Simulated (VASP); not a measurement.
# HfSiO4 (I4_1/amd) in VASP: a series of runs

The runs below take HfSiO4 through relaxation of cell and atoms, with PBE.

Everything below comes from runs of VASP 6.6.1. Logs are shortened: lines on timing, memory, paths and dates and some standing lists are left out, and cuts for length are marked.

## Step 1: The structure

Symmetry: I4_1/amd, No. 141, tetragonal system. Conventional cell: a = 6.618 Å, b = 6.618 Å, c = 6.010 Å, α = 90.00°, β = 90.00°, γ = 90.00°. Hf (site symmetry -4m2) has 8 O at 2.13 to 2.27 Å as nearest neighbours. Si (site symmetry -4m2) has 4 O at 1.64 Å as nearest neighbours. O (site symmetry m) has 1 Si at 1.64 Å as nearest neighbours.

The cell was built by a generator and needn't be a form met in nature.

## Step 2: Relaxation of cell and atoms, PBE

Input file INCAR:

```
SYSTEM = HfSiO4
  PREC = Accurate
  ENCUT = 520
  EDIFF = 1E-6
  ISMEAR = 0
  SIGMA = 0.03
  LREAL = .FALSE.
  LASPH = .TRUE.
  NELM = 120
  ALGO = Normal
  ISIF = 3
  LWAVE = .FALSE.
  LCHARG = .FALSE.
  GGA = PE
  IBRION = 2
  NSW = 90
  EDIFFG = -0.01
```

Input file KPOINTS:

```
regular mesh
0
G
  6 6 6
  0 0 0
```

Input file POSCAR:

```
HfSiO4
1.0
   -3.3090000000      3.3090000000      3.0050000000
    3.3090000000     -3.3090000000      3.0050000000
    3.3090000000      3.3090000000     -3.0050000000
Hf Si O
2 2 8
Direct
    0.0000000000      0.0000000000      0.0000000000
    0.7500000000      0.2500000000      0.5000000000
    0.5000000000      0.5000000000      0.0000000000
    0.2500000000      0.7500000000      0.5000000000
    0.1336165600      0.3185108200      0.8151057400
    0.5034050800      0.3185108200      0.1848942600
    0.2465949200      0.9314891800      0.3151057400
    0.6163834400      0.9314891800      0.6848942600
    0.6814891800      0.8663834400      0.1848942600
    0.6814891800      0.4965949200      0.8151057400
    0.0685108200      0.3836165600      0.3151057400
    0.0685108200      0.7534050800      0.6848942600
```

Potentials or basis: VASP PAW PBE potentials, release 64 (Hf_pv, Si, O).

On the command line:

```
cat potpaw_PBE.64/Hf_pv/POTCAR potpaw_PBE.64/Si/POTCAR potpaw_PBE.64/O/POTCAR > POTCAR
mpirun -np 1 vasp_std > vasp.out
```

OUTCAR:

```text
SYSTEM = HfSiO4
   PREC = Accurate
   ENCUT = 520
   EDIFF = 1E-6
   ISMEAR = 0
   LREAL = .FALSE.
   LASPH = .TRUE.
   NELM = 120
   ISIF = 3
   GGA = PE
   IBRION = 2
   NSW = 90
   EDIFFG = -0.01

 ion  position               nearest neighbor table
   1  0.000  0.000  0.000-   7 2.13   8 2.13  11 2.13  12 2.13   9 2.27   6 2.27   5 2.27  10 2.27
                             3 3.00   3 3.00   2 3.63   2 3.63   2 3.63   2 3.63
   2  0.750  0.250  0.500-   5 2.13   6 2.13   9 2.13  10 2.13  12 2.27   8 2.27  11 2.27   7 2.27
                             4 3.00   4 3.00   1 3.63   1 3.63   1 3.63   1 3.63
   3  0.500  0.500  0.000-   5 1.64   6 1.64   9 1.64  10 1.64   1 3.00   1 3.00
   4  0.250  0.750  0.500-   7 1.64   8 1.64  11 1.64  12 1.64   2 3.00   2 3.00
   5  0.134  0.319  0.815-   3 1.64   2 2.13   1 2.27
   6  0.503  0.319  0.185-   3 1.64   2 2.13   1 2.27
   7  0.247  0.931  0.315-   4 1.64   1 2.13   2 2.27
   8  0.616  0.931  0.685-   4 1.64   1 2.13   2 2.27
   9  0.681  0.866  0.185-   3 1.64   2 2.13   1 2.27
  10  0.681  0.497  0.815-   3 1.64   2 2.13   1 2.27
  11  0.069  0.384  0.315-   4 1.64   1 2.13   2 2.27
  12  0.069  0.753  0.685-   4 1.64   1 2.13   2 2.27

  LATTYP: Found a body centered tetragonal cell.
 ALAT       =     6.6180000000
 C/A-ratio  =     0.9081293442

  Lattice vectors:

 A1 = (  -3.3090000000,   3.3090000000,   3.0050000000)
 A2 = (   3.3090000000,  -3.3090000000,   3.0050000000)
 A3 = (   3.3090000000,   3.3090000000,  -3.0050000000)

Analysis of symmetry for initial positions (statically):
=====================================================================
 Subroutine PRICEL returns:
 Original cell was already a primitive cell.

 Routine SETGRP: Setting up the symmetry group for a
 body centered tetragonal supercell.

 Subroutine GETGRP returns: Found 16 space group operations
 (whereof  8 operations were pure point group operations)
 out of a pool of 16 trial point group operations.

The static configuration has the point symmetry D_2d.
 The point group associated with its full space group is D_4h.

Analysis of symmetry for dynamics (positions and initial velocities):
=====================================================================
 Subroutine PRICEL returns:
 Original cell was already a primitive cell.

 Routine SETGRP: Setting up the symmetry group for a
 body centered tetragonal supercell.

 Subroutine GETGRP returns: Found 16 space group operations
 (whereof  8 operations were pure point group operations)
 out of a pool of 16 trial point group operations.

The dynamic configuration has the point symmetry D_2d.
 The point group associated with its full space group is D_4h.

 Subroutine INISYM returns: Found 16 space group operations
 (whereof  8 operations are pure point group operations),
 and found     1 'primitive' translations

----------------------------------------------------------------------------------------

                                     Primitive cell

  volume of cell :     131.6128

  direct lattice vectors                    reciprocal lattice vectors
    -3.309000000  3.309000000  3.005000000     0.000000000  0.151103052  0.166389351
     3.309000000 -3.309000000  3.005000000     0.151103052  0.000000000  0.166389351
     3.309000000  3.309000000 -3.005000000     0.151103052  0.151103052  0.000000000

  length of vectors
     5.561383551  5.561383551  5.561383551     0.224761092  0.224761092  0.213691986

  position of ions in fractional coordinates (direct lattice)
     0.000000000  0.000000000  0.000000000
     0.750000000  0.250000000  0.500000000
     0.500000000  0.500000000  0.000000000
     0.250000000  0.750000000  0.500000000
     0.133616560  0.318510820  0.815105740
     0.503405080  0.318510820  0.184894260
     0.246594920  0.931489180  0.315105740
     0.616383440  0.931489180  0.684894260
     0.681489180  0.866383440  0.184894260
     0.681489180  0.496594920  0.815105740
     0.068510820  0.383616560  0.315105740
     0.068510820  0.753405080  0.684894260

  ion indices of the primitive-cell ions
   primitive index   ion index
                 1           1
                 2           2
                 3           3
                 4           4
                 5           5
                 6           6
                 7           7
                 8           8
                 9           9
                10          10
                11          11
                12          12

----------------------------------------------------------------------------------------

 KPOINTS: regular mesh

Automatic generation of k-mesh.
 Grid dimensions read from file:
 generate k-points for:    6    6    6

 Generating k-lattice:

  Cartesian coordinates                     Fractional coordinates (reciprocal lattice)
     0.000000000  0.025183842  0.027731559     0.166666667 -0.000000000  0.000000000
     0.025183842  0.000000000  0.027731559    -0.000000000  0.166666667  0.000000000
     0.025183842  0.025183842  0.000000000     0.000000000  0.000000000  0.166666667

  Length of vectors
     0.037460182  0.037460182  0.035615331

  Shift w.r.t. Gamma in fractional coordinates (k-lattice)
     0.000000000  0.000000000  0.000000000

 Subroutine IBZKPT returns following result:
 ===========================================

 Found     30 irreducible k-points:

 Following reciprocal coordinates:
            Coordinates               Weight
  0.000000  0.000000  0.000000      1.000000
  0.166667  0.000000  0.000000      8.000000
  0.333333  0.000000 -0.000000      8.000000
  0.500000  0.000000  0.000000      4.000000
  0.166667  0.166667 -0.000000      8.000000
  0.333333  0.166667  0.000000     16.000000
[... 16 lines left out ...]
 -0.333333 -0.333333  0.166667      8.000000
 -0.166667 -0.333333  0.166667      8.000000
 [... further k-points ...]
   k-points           NKPTS =     30   k-points in BZ     NKDIM =     30   number of bands    NBANDS=     45
   number of dos      NEDOS =    301   number of ions     NIONS =     12
   total plane-waves  NPLWV =  74088
   dimension x,y,z NGX =    42 NGY =   42 NGZ =   42
   dimension x,y,z NGXF=    84 NGYF=   84 NGZF=   84
   ions per type =               2   2   8
   NGX,Y,Z   is equivalent  to a cutoff of  12.56, 12.56, 12.56 a.u.
   NGXF,Y,Z  is equivalent  to a cutoff of  25.11, 25.11, 25.11 a.u.
 SYSTEM =  HfSiO4
   PREC   = accura    normal or accurate (medium, high low for compatibility)
   ISTART =      0    job   : 0-new  1-cont  2-samecut
   ICHARG =      2    charge: 1-file 2-atom 10-const
   ISPIN  =      1    spin polarized calculation?
   LNONCOLLINEAR =      F non collinear calculations
   LSORBIT =      F    spin-orbit coupling
   LASPH  =      T    aspherical Exc in radial PAW
   ENCUT  =  520.0 eV  38.22 Ry    6.18 a.u.  10.34 10.34 10.34*2*pi/ulx,y,z
   NELM   =    120;   NELMIN=  2; NELMDL= -5     # of ELM steps
   EDIFF  = 0.1E-05   stopping-criterion for ELM
   LREAL  =      F    real-space projection
   EDIFFG = -.1E-01   stopping-criterion for IOM
   NSW    =     90    number of steps for IOM
   IBRION =      2    ionic relax: 0-MD 1-quasi-New 2-CG
   NFREE  =      1    steps in history (QN), initial steepest desc. (CG)
   ISIF   =      3    stress and relaxation
   ISYM   =      2    0-nonsym 1-usesym 2-fastsym
   POTIM  = 0.5000    time-step for ionic-motion
   TEBEG  =    0.0;   TEEND  =   0.0 temperature during run
   PSTRESS=    0.0 pullay stress
   NELECT =      76.0000    total number of electrons
   NUPDOWN=      -1.0000    fix difference up-down
   EMIN   =  10.00;   EMAX   =-10.00  energy-range for DOS
   EFERMI =   0.00;   METHOD = LEGACY
   ISMEAR =     0;   SIGMA  =   0.03  broadening in eV -4-tet -1-fermi 0-gaus
   EFERMI_NEDOS =   21; number of points for ismear=-14 and -15
   IALGO  =     38    algorithm
   IMIX   =      4    mixing-type and parameters
     AMIX     =   0.40;   BMIX     =  1.00
     AMIX_MAG =   1.60;   BMIX_MAG =  1.00
  volume/ion in A,a.u.               =      10.97        74.01
  Fermi-wavevector in a.u.,A,eV,Ry     =   1.363264  2.576196 25.286281  1.858489
  Thomas-Fermi vector in A             =   2.489682
   LORBIT       =      0    0 simple, 1 ext, 2 COOP (PROOUT), +10 PAW based schemes
   GGA     = PE    functional components
   LHFCALC =     F    Hartree Fock is set to
   AEXX    =    0.0000 exact exchange contribution
   IVDW    =     0    specifies the selected vdW correction
   LEPSILON=     F    determine dielectric tensor
   LRPA    =     F    only Hartree local field effects (RPA)
 conjugate gradient relaxation of ions
 non-spin polarized calculation
 Gauss-broadening in eV      SIGMA  =   0.03
  energy-cutoff  :      520.00
  volume of cell :      131.61
 maximum number of plane-waves:      3579
 NGX is ok and might be reduce to    42
   NGX = 21   NGY = 21   NGZ = 21

--------------------------------------- Ionic step        1  -------------------------------------------

 number of electron      76.0000012 magnetization

 Free energy of the ion-electron system (eV)
  ---------------------------------------------------
  ext. energy  EPLUGINS =         0.00000000
  ---------------------------------------------------
  free energy    TOTEN  =      -108.66579892 eV

  energy without entropy =     -108.66579892  energy(sigma->0) =     -108.66579892

------------------------ aborting loop because EDIFF is reached ----------------------------------------

  FORCE on cell =-STRESS in cart. coord.  units (eV):
  Direction    XX          YY          ZZ          XY          YZ          ZX
  --------------------------------------------------------------------------------------
  -------------------------------------------------------------------------------------
  Total        0.0488368      0.0488368     -0.1687965      0.0000000      0.0000000      0.0000000
  in kB        0.5945109      0.5945109     -2.0548308      0.0000000      0.0000000      0.0000000
  external PRESSURE =      -0.2886030 kB  Pullay stress =       0.0000000 kB
[... 123 lines left out ...]
  energy  without entropy=     -108.6658983946  energy(sigma->0) =     -108.66589839

--------------------------------------- Ionic step        4  -------------------------------------------

 number of electron      76.0000013 magnetization

 Free energy of the ion-electron system (eV)
  ---------------------------------------------------
  ext. energy  EPLUGINS =         0.00000000
  ---------------------------------------------------
  free energy    TOTEN  =      -108.66596829 eV

  energy without entropy =     -108.66596829  energy(sigma->0) =     -108.66596829

 E-fermi :   3.3153     XC(G=0): -10.9855

 val. band max:        3.1280666335   @ k =   0.0000   0.0000   0.0000
 cond. band min:       8.4633141404   @ k =   0.3333   0.3333   0.1667
 fundamental gap:      5.3352475069
 Fermi energy:         3.3153434709

 k-point     1 :       0.0000    0.0000    0.0000
  band No.  band energies     occupation
      1     -26.2703      2.00000
      2     -26.2703      2.00000
      3     -26.2051      2.00000
      4     -26.1953      2.00000
      5     -26.1068      2.00000
      6     -26.1068      2.00000
[... 1141 lines left out ...]
     44      10.2006      0.00000
     45      10.8785      0.00000

 [... further k-points ...]

------------------------ aborting loop because EDIFF is reached ----------------------------------------

  FORCE on cell =-STRESS in cart. coord.  units (eV):
  Direction    XX          YY          ZZ          XY          YZ          ZX
  --------------------------------------------------------------------------------------
  -------------------------------------------------------------------------------------
  Total       -0.0303766     -0.0303766     -0.0196445      0.0000000      0.0000000      0.0000000
  in kB       -0.3696731     -0.3696731     -0.2390663      0.0000000      0.0000000      0.0000000
  external PRESSURE =      -0.3261375 kB  Pullay stress =       0.0000000 kB
[... 27 lines left out ...]
  FREE ENERGIE OF THE ION-ELECTRON SYSTEM (eV)
  ---------------------------------------------------
  free  energy   TOTEN  =      -108.6659682932 eV

  energy  without entropy=     -108.6659682932  energy(sigma->0) =     -108.66596829

 reached required accuracy - stopping structural energy minimisation
```

Wall time 4.9 min (1 thread of Intel Xeon 6975P-C (Granite Rapids), shared host); peak memory 0.35 GiB.

Results:

```yaml
Free_energy: -108.6660 eV
Relaxed_volume: 10.97 Å³/atom
Relaxed_cell: a = 5.562 Å, b = 5.562 Å, c = 5.562 Å, α = 106.95°, β = 106.95°, γ = 114.65°
Space_group_after_relaxing_to_0.05_Å: I4_1/amd (No. 141)
Energy_gained_by_relaxing: 0.0 meV/atom
Ionic_steps: 4
Pressure_after_relaxing: 0.0 GPa
Largest_force_after_relaxing: 0.006 eV/Å
Band_gap_on_the_k_mesh: 5.34 eV, indirect (least direct gap 5.67 eV)
```

Forces on the atoms (eV/Å):
```
Hf   0.000  0.000  0.000
Hf   0.000  0.000  0.000
Si   0.000  0.000  0.000
Si   0.000  0.000  0.000
O    0.000  0.002 -0.005
O    0.000 -0.002 -0.005
O    0.000  0.002  0.005
O    0.000 -0.002  0.005
O   -0.002  0.000  0.005
O    0.002  0.000  0.005
O    0.002  0.000 -0.005
O   -0.002  0.000 -0.005
```

The path:
```tsv
step	energy change (eV)	largest force (eV/Å)	pressure (GPa)	volume (Å³)
1	0.0000	0.0227	-0.03	131.61
2	-0.0001	0.0336	0.15	131.58
3	-0.0001	0.0141	0.06	131.59
4	-0.0002	0.0057	-0.03	131.65
```

Final structure:
```
CELL_PARAMETERS angstrom
-3.31064 3.31064 3.00296
3.31064 -3.31064 3.00296
3.31064 3.31064 -3.00296
ATOMIC_POSITIONS crystal
Hf 0.00000 0.00000 0.00000
Hf 0.75000 0.25000 0.50000
Si 0.50000 0.50000 0.00000
Si 0.25000 0.75000 0.50000
O 0.13367 0.31842 0.81524
O 0.50318 0.31842 0.18476
O 0.24682 0.93158 0.31524
O 0.61633 0.93158 0.68476
O 0.68158 0.86633 0.18476
O 0.68158 0.49682 0.81524
O 0.06842 0.38367 0.31524
O 0.06842 0.75318 0.68476
```

Caveat: spin-orbit coupling is left out, which moves the levels of the heavy elements. A k mesh can miss the band edges.

(Continued in part 2 of 2.)
